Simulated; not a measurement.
Computed with an electronic-structure code, DFT PBE, scalar-relativistic, plane waves, PAW. Cutoff 420 eV, Γ-centred meshes of about 0.25 Å⁻¹ or finer for metals and 0.3 Å⁻¹ for insulators (2π included), Gaussian smearing. No spin polarisation.

All energies are static (0 K, no zero-point motion).

Two forms of Ta7Ti were relaxed alike.

A.

```cif
data_structure
_symmetry_space_group_name_H-M 'P4/mmm'
_symmetry_Int_Tables_number 123
_cell_length_a 3.3148
_cell_length_b 3.3148
_cell_length_c 13.2149
_cell_angle_alpha 90.000
_cell_angle_beta 90.000
_cell_angle_gamma 90.000
_cell_volume 145.20
loop_
_atom_site_label
_atom_site_type_symbol
_atom_site_symmetry_multiplicity
_atom_site_Wyckoff_symbol
_atom_site_fract_x
_atom_site_fract_y
_atom_site_fract_z
_atom_site_occupancy
Ti1 Ti 1 a 0.00000 0.00000 0.00000 1
Ta1 Ta 2 h 0.50000 0.50000 0.87578 1
Ta2 Ta 2 g 0.00000 0.00000 0.75257 1
Ta3 Ta 2 h 0.50000 0.50000 0.62632 1
Ta4 Ta 1 b 0.00000 0.00000 0.50000 1
```

B.

```cif
data_structure
_symmetry_space_group_name_H-M 'P4/nmm:1'
_symmetry_Int_Tables_number 129
_cell_length_a 3.3188
_cell_length_b 3.3188
_cell_length_c 26.4113
_cell_angle_alpha 90.000
_cell_angle_beta 90.000
_cell_angle_gamma 90.000
_cell_volume 290.90
loop_
_atom_site_label
_atom_site_type_symbol
_atom_site_symmetry_multiplicity
_atom_site_Wyckoff_symbol
_atom_site_fract_x
_atom_site_fract_y
_atom_site_fract_z
_atom_site_occupancy
Ti1 Ti 2 c 0.00000 0.50000 0.96797 1
Ta1 Ta 2 c 0.50000 0.00000 0.40577 1
Ta2 Ta 2 c 0.00000 0.50000 0.46876 1
Ta3 Ta 2 c 0.50000 0.00000 0.27990 1
Ta4 Ta 2 c 0.00000 0.50000 0.34269 1
Ta5 Ta 2 c 0.00000 0.50000 0.84640 1
Ta6 Ta 2 c 0.50000 0.00000 0.78323 1
Ta7 Ta 2 c 0.50000 0.00000 0.90823 1
```

Question: Which is lower in energy, and by how much?

Answer: B is lower, by 11 meV/atom. A has Ti and Ta ordered on bcc sites, space group P4/mmm (No. 123), 18.2 Å³/atom and no gap on its mesh; B has Ti and Ta ordered on bcc sites, space group P4/nmm (No. 129), 18.2 Å³/atom and no gap. Counting all near atoms (those within 1.25 times the shortest distance at each site; a plus sign parts nearer from farther groups), A and B both have Ta 8+6, Ti 8+6. Both come from trial cells of a structure search.

The k mesh leaves some 4 meV/atom of noise in the energy of each metallic cell. These runs have no spin–orbit coupling, which can matter for Ta. Trial moments fell under 0.15 μB along the way in P4/mmm and P4/nmm; another start might hold them. With atoms moved at random, B came back. A had no clear such test and can be a saddle point.

Wall time of the runs with 8 to 16 atoms in the input, where recorded: PBE single point (2 runs), 30 to 66 s each; PBE cell relaxation (2 runs), 1.8 to 6.9 min each. They ran on one thread of AMD EPYC 7R43 (Zen 3). Launch command: `dft run input.yaml --threads 1 --pin off --max-ram 2560MiB --backend cpu --events-out ev --progress --plain --runs-dir out`. This isn't a like-for-like benchmark. The hosts were shared, and the program was a development build.
